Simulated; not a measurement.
# VO, rocksalt type: one geometry, two states

Aim: solve VO, rocksalt type (a structure type of another compound, with these elements put in) from each of its saved states, at one geometry and mesh, and see which is lowest and how they differ.

Program: an electronic-structure code. Level of theory: DFT, PBE, with U_eff = 5.34 eV on V d, plane waves, PAW. These are calculated values, not measurements.

## 1. The cell

It takes space group Fm-3m (No. 225, cubic). Conventional cell: a = 4.305 Å, b = 4.305 Å, c = 4.305 Å, α = 90.00°, β = 90.00°, γ = 90.00°. V (site symmetry m-3m) is surrounded by 6 O at 2.15 Å. O (site symmetry m-3m) is surrounded by 6 V at 2.15 Å.

Symmetry-reduced, conventional setting; the input below types the cell that was run:

```cif
data_structure
_symmetry_space_group_name_H-M 'Fm-3m'
_symmetry_Int_Tables_number 225
_cell_length_a 4.3051
_cell_length_b 4.3051
_cell_length_c 4.3051
_cell_angle_alpha 90.000
_cell_angle_beta 90.000
_cell_angle_gamma 90.000
_cell_volume 79.79
loop_
_atom_site_label
_atom_site_type_symbol
_atom_site_symmetry_multiplicity
_atom_site_Wyckoff_symbol
_atom_site_fract_x
_atom_site_fract_y
_atom_site_fract_z
_atom_site_occupancy
V1 V 4 a 0.00000 0.00000 0.00000 1
O1 O 4 b 0.00000 0.50000 0.00000 1
```

The states: A, V1 up, V2 up (collinear spin); B, V1 up, V2 down (collinear spin). Each run reads its own saved solution as saved_state.

## 2. Run from state A

Contents of input.yaml:

```yaml
crystal:
  lattice:
    - [2.15256551, 2.15256551, 0.0]
    - [-2.15256551, 2.15256551, 0.0]
    - [0.0, 0.0, 4.30513101]
  atoms:
    - { symbol: V, position: [0.0, 0.0, 0.0], spin: 3.0 }
    - { symbol: V, position: [0.5, 0.5, 0.5], spin: 3.0 }
    - { symbol: O, position: [0.0, 0.0, 0.5] }
    - { symbol: O, position: [0.5, 0.5, 0.0] }
kpoints:
  mp_grid: { grid: [7, 7, 5], shift: [0, 0, 0] }
magnetization:
  spin_polarized: true
scf:
  occupations: { method: fermi_dirac }
  lower_state_search: "off"
  max_iter: 200
hamiltonian:
  pseudopotentials: { kind: paw }
  xc: pbe
  hubbard:
    projectors: all-electron-ortho-atomic
    sites: [{ species: V, l: d, u_eff: 5.34 }]
basis:
  ecutwfc: 420
  fft_grid_basis: typed
output:
  forces: true
  stress: true
  eigenvalues: true
  bader: true
  populations: true
  elf: true
  write_potential: true
  volumetric_format: npy
  dos:
    e_range: [-12, 8]
    de: 0.05
    projected: { site_lists: { O: [O], V: [V] } }
checkpoint:
  read: saved_state
```

## 4. State B: the run

input.yaml: that of step 2 with these lines changed.

```diff
@@ -7,3 +7,3 @@
     - { symbol: V, position: [0.0, 0.0, 0.0], spin: 3.0 }
-    - { symbol: V, position: [0.5, 0.5, 0.5], spin: 3.0 }
+    - { symbol: V, position: [0.5, 0.5, 0.5], spin: -3.0 }
     - { symbol: O, position: [0.0, 0.0, 0.5] }
@@ -12,2 +12,13 @@
   mp_grid: { grid: [7, 7, 5], shift: [0, 0, 0] }
+  band_path:
+    path:
+      - [0.0, 0.0, 0.0]
+      - [0.5, 0.5, 0.0]
+      - [0.625, 0.375, 0.25]
+      - [0.75, 0.0, 0.0]
+      - [0.0, 0.0, 0.0]
+      - [0.5, 0.0, 0.5]
+      - [0.75, 0.25, 0.0]
+      - [0.5, 0.5, 0.0]
+    npoints: 8
 magnetization:
```

(Steps that only read results are left out.)

**Question.** What will these runs give? Wanted: for each run, free energy; largest site moment; size of the net moment; gap; pressure; largest force.

As calculated:

| state | free energy (meV/atom) | largest site moment (μB) | size of the net moment (μB/cell) | gap (eV) | pressure (GPa) | largest force (eV/Å) | SCF cycles |
| --- | --- | --- | --- | --- | --- | --- | --- |
| A | 102.4 | 2.29 | 6.00 | 2.36 | 24.6 | 0.00 | 9 |
| B | 0.0 | 2.25 | 0.00 | 3.12 | 19.5 | 0.00 | 8 |

State B wins by 102.4 meV per atom over A. Gaps that take in a band path and gaps read on the mesh alone aren't sampled alike. At the same volume their pressures differ by 5.1 GPa. Every run converged, so convergence alone does not show that a state is the lowest.

Cost: of two timed runs behind this (inputs of 4 atoms), the shorter needed 17 s of wall time and the longer 18 s, on one thread (processor not recorded). The program was a development build.
